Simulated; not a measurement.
input.yaml

```yaml
crystal:
  lattice:
    - [4.1256024009, 0.0, 0.0]
    - [-2.0628012004, 3.5728764851, 0.0]
    - [0.0, 0.0, 2.4830855654]
  atoms:
    - { symbol: Ni, position: [0.0, 1.0, 0.0] }
    - { symbol: Ni, position: [0.3333333333, 0.6666666667, 0.5] }
    - { symbol: Ni, position: [0.6666666667, 0.3333333333, 0.5] }
hamiltonian:
  xc: revpbe
  pseudopotentials:
    kind: paw
    paw:
      Ni: "pseudopotentials/Ni.paw"
basis:
  ecutwfc: 420
  fft_grid_basis: typed
kpoints:
  mp_grid: { grid: [12, 12, 17], shift: [0, 0, 0] }
magnetization:
  spin_polarized: false
scf:
  occupations: { method: fermi_dirac, width: 0.1 }
output:
  stress: true
```

Output

```
Engine: dft, aarch64-unknown-linux-gnu
Pseudopotentials: kind: paw
Pseudopotential: Ni, paw, valence charge 18, recommended cutoff 420 eV (normal) 
Functional definition: revPBE
  parameter kappa = 1.245
  parameter beta = 0.06672455060314922
  exchange = pbe_x(kappa = kappa, mu = beta*pi^2/3)
  correlation = pbe_c(beta = beta)
Crystal: 3 atoms, lattice volume = 36.601 Å³
Basis set: ecut = 420 eV, 693 PW (Γ)
Bands: 33, of which v1, the nominal top of the filled ones, is band 27 counted from 1 (26 counted from 0)
Symmetry: 24 space group operations
Space group: P6/mmm (ITA 191), of the structure as read, at distance tolerance 3.3e-5 Å
k-points: 171 of 2448
Non-local potential: Ni, projectors of the file, l = 0: 3, l = 1: 2, l = 2: 3, l = 3: 1
PAW form: soft (Blöchl's): semilocal exchange-correlation on the pseudo side does not see the compensation charge
PAW frozen core: Ni, regenerated for the run's functional, and the local potential with it (the file was generated under x = pbe(κ = 0.804, μ = 0.2195149727645171), c = pbe(β = 0.06672455060314922))
PAW one-centre angular grid: Ni, 590 points (default); XC on 64 Gauss nodes
Initial density: superposition of atomic densities (neutral atoms: chi_scale 0, normalization atom), corrected by the library's trained network
Initial wavefunctions: pseudopotential atomic-orbital guess
Functional: x = revpbe(κ = 1.245, μ = 0.2195149727645171), c = pbe(β = 0.06672455060314922)
SCF iter   1: F=—  HF=-17529.423482 eV  |F-HF|=—  |Δ(HF+E_count)|=         —  Δρ=1.02e-2  dr2=2.02e-2  ethr=1.77e-3  ⟨swp⟩=4.8  Hψ=18355  notcnv=0  defer=34
SCF iter   2: F=—  HF=-17529.422052 eV  |F-HF|=—  |Δ(HF+E_count)|=   1.43e-3  Δρ=6.41e-3  dr2=1.33e-2  ethr=3.73e-5  ⟨swp⟩=2.0  Hψ=7493  notcnv=0  defer=34
SCF iter   3: F=—  HF=-17529.421898 eV  |F-HF|=—  |Δ(HF+E_count)|=   1.54e-4  Δρ=2.29e-3  dr2=1.80e-3  ethr=2.47e-5  ⟨swp⟩=1.0  Hψ=5596  notcnv=0  defer=34
SCF iter   4: F=—  HF=-17529.421905 eV  |F-HF|=—  |Δ(HF+E_count)|=   7.13e-6  Δρ=3.61e-4  dr2=2.46e-5  ethr=3.34e-6  ⟨swp⟩=1.0  Hψ=5597  notcnv=0  defer=34
SCF iter   5: F=—  HF=-17529.421906 eV  |F-HF|=—  |Δ(HF+E_count)|=   4.46e-7  Δρ=6.45e-5  dr2=2.95e-7  ethr=4.55e-8  ⟨swp⟩=1.6  Hψ=6157  notcnv=0  defer=34
SCF iter   6: F=-17529.421906 eV  HF=-17529.421906 eV  |F-HF|=3.31e-10  |Δ(HF+E_count)|=   5.40e-7  Δρ=9.37e-6  dr2=9.49e-9  ethr=1.85e-10  ⟨swp⟩=5.2  Hψ=23530  notcnv=0
SCF 1 converged in 6 iterations: F = -17529.421906 eV  dr2 = 9.49e-9
SCF converged after 6 iterations
Free energy (F): -17529.421906 eV
Harris-Foulkes:  -17529.421906 eV  (|F-HF|=3.31e-10)
Internal energy: -17529.138983 eV  (E = F + TS)
E sigma→0 (E₀):  -17529.280445 eV
Entropy (-TS):   -0.282923 eV (-94.308 meV/atom)
Fermi energy:    15.650583 eV
--- Per-component energies (eV) ---
  E_band       = -966.431889
  E_kinetic    = 841.455549
  E_local      = -10907.874431  (includes V_loc(G=0)·N_el)
  E_nonlocal   = 1913.070541
  E_hartree    = 4547.684716
  E_xc         = -251.034632
  E_vxc        = -323.151198  (∫ρ·V_xc dr)
  E_paw        = -4905.860896  (= ΣΔE_a)
  E_vpaw       = -1585.300862  (= ΣTr[D̂ρ^β])
  E_aug_tail   = 0.001836  (compensation charges beyond the density's cutoff)
  E_ewald      = -8766.487221
  E_core_change = -0.094446  (= ΣΔE_core)
  E_smearing   = -0.282923  (= −TS)
  E_closure    = 0.000000  (closes the sum)
  Σ components = -17529.421906   (vs F -17529.421906, Δ=0.00e0)
--- Stress (GPa, compression-positive) ---
      -11.498033      -0.000000      -0.000000
       -0.000000     -11.498033      -0.000000
       -0.000000      -0.000000     -11.111381
  P = ⅓ Tr σ = -11.3691 GPa (-113.691 kbar)
```

Run time: the revPBE equation of state behind this (3 atoms in its input) needed 5.5 s of wall time on 2 threads (processor not recorded). The program was a development build.
